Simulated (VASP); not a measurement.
# BP: GW band gap, scheme by scheme

BP, F-43m (no. 216), 2 atoms in the cell. PBE, GW; PAW potentials P_GW, B_GW (PBE set).

| GW scheme | Iterations | Frequency points | Quasiparticle gap on the mesh (eV) | Gap of the starting point on the mesh (eV) | Quasiparticle gap at the zone centre (eV) | Starting gap at the zone centre (eV) | Correction of the gap between the band edges on the mesh (eV) |
|---|---|---|---|---|---|---|---|
| G0W0 low-scaling | 1 | 12 | 1.96 | 1.32 | 4.27 | 3.39 | 0.65 |
| G0W0 | 1 | 96 | 1.98 | 1.32 | 4.29 | 3.39 | 0.67 |
| evGW | 4 | 96 | 2.21 | 1.32 | 4.57 | 3.39 | 0.90 |
| QSGW | 5 | 96 | 2.48 | 1.32 | 4.88 | 3.39 | 1.17 |

Limits: the gaps are those between levels on the mesh, so a band edge that lies off it isn't seen.

## Input of the first row

INCAR.step1:
```
ALGO     = Normal         # electronic algorithm
EDIFF    = 1E-8           # SCF threshold, eV
ENCUT    = 400            # plane-wave cutoff, eV
GGA      = PE             # functional
ISMEAR   = 0              # smearing method
KPAR     = 4            
LASPH    = True           # aspherical terms in the spheres
LCHARG   = False          # write CHGCAR
LREAL    = False          # projectors in reciprocal space
LWAVE    = True           # write WAVECAR
NELM     = 150            # most SCF steps
PREC     = Accurate       # precision mode
SIGMA    = 0.05           # smearing width, eV
```

INCAR.step2, as INCAR.step1 but for:
```
- ALGO = Normal
- NELM = 150
+ ALGO = Exact
+ ISTART = 1
+ LOPTICS = True
+ NBANDS = 156
+ NELM = 1
```

INCAR.step3:
```
ALGO     = G0W0R          # electronic algorithm
ENCUT    = 400            # plane-wave cutoff, eV
ENCUTGW  = 200            # cutoff of the response function
GGA      = PE             # functional
ISMEAR   = 0              # smearing method
ISTART   = 1            
LASPH    = True           # aspherical terms in the spheres
LCHARG   = False          # write CHGCAR
LFOCKSTD = True         
LREAL    = False          # projectors in reciprocal space
LWAVE    = False          # write WAVECAR
MAXMEM   = 1800         
NBANDS   = 156            # bands
NBANDSGW = 8            
NOMEGA   = 12             # frequency points
PREC     = Accurate       # precision mode
PRECFOCK = Fast         
SIGMA    = 0.05           # smearing width, eV
```

KPOINTS:
```
k-points
0
Gamma
  4 4 4
```

POSCAR:
```
BP
1.0
    0.0000000000      2.2690000000      2.2690000000
    2.2690000000      0.0000000000      2.2690000000
    2.2690000000      2.2690000000      0.0000000000
P B
1 1
Direct
    0.7500000000      0.7500000000      0.7500000000
    0.0000000000      0.0000000000      0.0000000000
```

Commands (each step's output is kept before the next begins):
```
cat potpaw_PBE.64/P_GW/POTCAR potpaw_PBE.64/B_GW/POTCAR > POTCAR
cp INCAR.step1 INCAR
mpirun -np 4 vasp_std > vasp.out
cp INCAR.step2 INCAR
mpirun -np 4 vasp_std > vasp.out
cp INCAR.step3 INCAR
mpirun -np 4 vasp_std > vasp.out
```

Changes of the last row against the first:
```
(step 3)
- ALGO = G0W0R
- NBANDSGW = 8
- NOMEGA = 12
- MAXMEM = 1800
- LFOCKSTD = True
+ ALGO = QPGW
+ NBANDSGW = 14
+ NOMEGA = 96
+ NELMGW = 5
+ OMEGAMAX = 20
+ LOPTICS = True
+ LPEAD = True
+ KPAR = 4
```

VASP 6.6.1 took 195 s on 4 cores (Intel Xeon Platinum 8175M @ 2.50GHz (Skylake/Cascade Lake)), a shared host.
